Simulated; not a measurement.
The calculation used DFT PBE, scalar-relativistic, plane waves, PAW. All cells share a 420 eV cutoff and Γ-centred k meshes spaced about 0.3 Å⁻¹ or finer (0.25 for metals, 2π included). No spin polarisation.

Relaxed structures of KTl3In3, with energies over the first row. Coordination counts all near atoms (those within 1.25 times the shortest distance at each site; a plus sign parts nearer from farther groups; a slash parts the counts of unlike sites).

| # | form | sites | V (Å³/atom) | coordination | ΔE (meV/atom) |
| --- | --- | --- | --- | --- | --- |
| 1 | P6/mmm | K 1b; Tl 2d, 1a; In 3f | 33.0 | K 2+6, Tl 8/12, In 6+4 | 0 |
| 2 | P4mm | K 1a; Tl 2c, 1b; In 1a, 1b, 1b | 34.1 | K 9+4, Tl 9/8+2, In 1+1/1+8/4+9 | 13 |
| 3 | R-3m | K 3b; Tl 9e; In 3a, 6c | 33.2 | K 12, Tl 10, In 1+3/2+6 | 21 |
| 4 | P6/mmm | K 1b; Tl 3f; In 3g | 36.0 | K 6, Tl 2+4, In 2+6 | 46 |
| 5 | P6/mmm | K 1a; Tl 3f; In 3g | 35.8 | K 6, Tl 2+6, In 2+4 | 51 |

A further structure, relaxed alike:

```
K Tl In
1.0
     6.58860    0.00000    0.00000
    -3.29430    5.70590    0.00000
     0.00000    0.00000    6.35158
K Tl In
1 3 3
Direct
  0.00000 0.00000 0.00000
  0.50000 0.00000 0.50000
  0.00000 0.50000 0.50000
  0.50000 0.50000 0.50000
  0.00000 0.00000 0.50000
  0.33333 0.66667 0.00000
  0.66667 0.33333 0.00000
```

Problem. Where does it fall in the ranking, and at what energy?

Solution. It is the highest, 63 meV/atom above row 1, with space group P6/mmm (No. 191) and 34.1 Å³/atom. Counting all near atoms, this cell has K 2+6, Tl 6+4, In 8/12 and row 1 has K 2+6, Tl 8/12, In 6+4. K is surrounded by 2 In at 3.18 Å and 6 In at 3.80 Å; Tl has 4 Tl at 3.29 Å, 2 In at 3.29 Å and 4 In at 3.70 Å; In on a site of symmetry 6/mmm is surrounded by 2 K at 3.18 Å and 6 Tl at 3.29 Å; In on a site of symmetry -6m2 is surrounded by 6 Tl at 3.70 Å, 3 K at 3.80 Å and 3 In at 3.80 Å.

Even the lowest cell shown lies +0.04 eV/atom against the elements' standard structures at this level. The k mesh leaves some 4 meV/atom of noise in the energy of each metallic cell. Spin–orbit coupling, which can matter for Tl, is left out. With atoms moved at random, row 2 (by 96 meV/atom) fell into a lower structure. Row 1, row 3, row 4, row 5 and the further cell had no clear such test and can be saddle points. Some candidate types were left out of the draw beforehand, so a known form may be missing.

Cost: 6 of the runs behind this (PBE cell relaxation; inputs of 7 atoms) needed 43 s to 2.3 min of wall time each (median 61 s), on one thread of Intel Xeon 6975P-C (Granite Rapids). Launch command: `dft run input.yaml --threads 1 --pin off --max-ram 2560MiB --backend cpu --events-out ev --progress --plain --runs-dir out`. The hosts were shared, and the program was a development build.
